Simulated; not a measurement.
All numbers below come from DFT PBE, scalar-relativistic, plane waves, PAW. All cells share a 420 eV cutoff and Γ-centred k meshes spaced at most about 0.3 Å⁻¹ (about 0.25 or finer for metals, 2π included). No spin polarisation.

Temperature and zero-point effects are left out.

Compare these two cells of RbIr3, each relaxed at this level.

A.

```
Rb Ir
1.0
    -2.71346    2.71346    2.71346
     2.71346   -2.71346    2.71346
     2.71346    2.71346   -2.71346
Rb Ir
1 3
Direct
  0.00000 0.00000 0.00000
  0.00000 0.50000 0.50000
  0.50000 0.00000 0.50000
  0.50000 0.50000 0.00000
```

B.

```
Rb Ir
1.0
     4.15504    0.00000    0.00000
     0.00000    4.15504    0.00000
     0.00000    0.00000    4.15504
Rb Ir
1 3
Direct
  0.00000 0.00000 0.00000
  0.50000 0.00000 0.50000
  0.00000 0.50000 0.50000
  0.50000 0.50000 0.00000
```

**Question.** Which is lower in energy, and by how much?

**Answer.** B is lower, by 0.40 eV/atom. A has space group Im-3m (No. 229), 20.0 Å³/atom and no gap on its mesh; B has the Cu3Au (L1_2) type, space group Pm-3m (No. 221), 17.9 Å³/atom and no gap. Counting all near atoms (those within 1.25 times the shortest distance at each site), A has Rb 6, Ir 6 and B has Rb 12, Ir 12. The denser one is the lower, and pressure would at first widen the difference. Even the lower one lies +1.64 eV/atom against the reference forms of the elements (uncorrected), so neither is stable at this level. Both come from invented guesses. The lowest form computed isn't among them: it has space group P6_3/mmc (No. 194), 29.6 Å³/atom and lies 0.49 eV/atom below the best shown.

These runs have no spin–orbit coupling, which can matter for Ir. Cells relaxed within their symmetry can be saddle points. Some candidate types were left out of the draw beforehand, so a known form may be missing.
